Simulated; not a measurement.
TaO2 (CdI2-type structure)

Computed with an electronic-structure code (plane waves, PAW, 420 eV cutoff): PBEsol, scalar-relativistic, collinear spin, 12×12×6 k-mesh, Gaussian smearing of 0.05 eV; PAW files: the program's generated set soft_2.

```
Ta O
1.0
     3.00869    0.00000    0.00000
    -1.50435    2.60560    0.00000
     0.00000    0.00000    5.26334
Ta O
1 2
Direct
  0.00000 0.00000 0.00000
  0.33333 0.66667 0.21254
  0.66667 0.33333 0.78746
```

This is a trial structure made by placing the elements on a prototype's sites, so it needn't be the stable form.

Cell and atoms are those of this level's equilibrium.

```json
{
  "Space group": "P-3m1 (No. 164)",
  "Volume": "13.75 Å³/atom",
  "Band gap": "zero (metallic)",
  "Density of states at the Fermi level": "about 0.7 states/(eV·atom)",
  "Formation energy from the elements (0 K, uncorrected)": "-2.37 eV/atom"
}
```

(1) What does PBEsol give for the site spin moments?

Answer:

(1) none.

The calculation's cell holds 25 valence electrons, an odd number. Without magnetic order each band takes two, so one stays part-filled and the crystal must be a metal. (Only strong correlation, outside this picture, could make a Mott insulator of it.)

For elements this heavy, spin–orbit coupling would shift levels and gaps; it isn't included here. The starting moments died out; a magnetic state reached from other starts isn't excluded. The structure is built of weakly bound layers, and this functional has no dispersion term, so their spacing and all that hangs on it (volume, the soft elastic constants, low modes, dielectric constants) are poorly given.

Cost: 5 of the runs behind this (inputs of 3 atoms) took 15 to 28 s of wall time each (median 20 s), on 4 threads (processor not recorded). The program was a development build.
